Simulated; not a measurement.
# Where the states of SbAs lie

Space group F-43m (No. 216). a = 6.550 Å, b = 6.550 Å, c = 6.550 Å, α = 90.00°, β = 90.00°, γ = 90.00°
```json
{"atom": "As", "site": "4a", "symmetry": "-43m", "x": "0.0000", "y": "0.0000", "z": "0.0000"}
{"atom": "Sb", "site": "4d", "symmetry": "-43m", "x": "0.2500", "y": "0.2500", "z": "0.7500"}
```

The runs use the primitive cell with vectors (0.000, 3.275, 3.275), (3.275, 0.000, 3.275), (3.275, 3.275, 0.000) Å, to which the k mesh refers.

The structure is cubic, space group F-43m (No. 216). The conventional cell has a = 6.550 Å, b = 6.550 Å, c = 6.550 Å, α = 90.00°, β = 90.00°, γ = 90.00°. As (site symmetry -43m) has 4 Sb at 2.84 Å as nearest neighbours. Around Sb (site symmetry -43m) lie 4 As at 2.84 Å.

The cell was built from the zincblende type and relaxed in the same program, and has space group F-43m; it needn't be a known or the stable phase.

Spin–orbit coupling is left out, though it moves levels of the heavy atoms by tenths of an eV or more.

All numbers below come from DFT, PBE, all-electron LAPW, scalar-relativistic.

The runs use a Γ-centred 9×9×9 k mesh, Fermi–Dirac smearing of 0.05 eV, basis error target 0.25 meV/atom, no spin polarisation.

States per eV and cell, averaged over 0.6 eV, from -4.6 to 3.6 eV, with energies (bin centres) from the Fermi level; empty bins are left out. 

```json
{"E (eV)": "-4.4", "total": "0.29"}
{"E (eV)": "-3.8", "total": "2.32"}
{"E (eV)": "-3.2", "total": "2.43"}
{"E (eV)": "-2.6", "total": "1.42"}
{"E (eV)": "-2.0", "total": "0.36"}
{"E (eV)": "-1.4", "total": "0.69"}
{"E (eV)": "-0.8", "total": "1.07"}
{"E (eV)": "-0.2", "total": "1.53"}
{"E (eV)": "0.4", "total": "0.76"}
{"E (eV)": "1.0", "total": "1.29"}
{"E (eV)": "1.6", "total": "1.88"}
{"E (eV)": "2.2", "total": "1.20"}
{"E (eV)": "2.8", "total": "2.13"}
{"E (eV)": "3.4", "total": "2.04"}
```

The run behind this (2 atoms in its input) took 48 s (wall time) on one thread (processor not recorded). The program was a development build.
